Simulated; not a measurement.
# Bands of RuN

```
Ru N
1.0
     0.00000    2.15263    2.15263
     2.15263    0.00000    2.15263
     2.15263    2.15263    0.00000
Ru N
1 1
Direct
  0.00000 0.00000 0.00000
  0.50000 0.50000 0.50000
```

Atom numbers follow the list: Ru1, N2.

The cell was built from the rocksalt type and relaxed in the same program, and has space group Fm-3m; it needn't be a known or the stable phase.

Spin polarisation is left out, and whether a magnetic state lies lower isn't shown here.

All numbers below come from DFT, PBE, all-electron LAPW, scalar-relativistic.

Numerical set-up: a Γ-centred 14×14×14 k mesh, Fermi–Dirac smearing of 0.08 eV, basis error target 0.5 meV/atom, no spin polarisation.

Points in fractions of the reciprocal vectors of this cell: Γ (0, 0, 0), X (0.5, 0, 0.5), U (0.625, 0.25, 0.625), K (0.375, 0.375, 0.75), L (0.5, 0.5, 0.5), W (0.5, 0.25, 0.75). The path joins them by straight lines in the order Γ–X–U–K–Γ–L–W–X; legs that retrace an earlier one aren't tabulated. Energies are in eV from the Fermi level.

(1) List the levels at L between -20 and 4 eV.

(2) List the levels at K between -20 and 4 eV.

(3) List the levels at U between -20 and 4 eV.

(4) What is the band gap?

Results:

(1) -15.12, -8.96, -6.93 (×2), -0.78 (×2), 0.40.

(2) -15.84, -6.80, -6.28, -5.61, -2.39, -0.47, 0.19, 1.59, 2.09.

(3) -15.84, -6.80, -6.28, -5.61, -2.39, -0.47, 0.19, 1.59, 2.09.

(4) none: with an odd electron count and no spin polarisation the bands can't all be full, a metal in this set-up (spin order or a larger cell could open a gap).

Timing: the run behind this (2 atoms in its input) took 21 s of wall time on one thread (processor not recorded). The program was a development build.
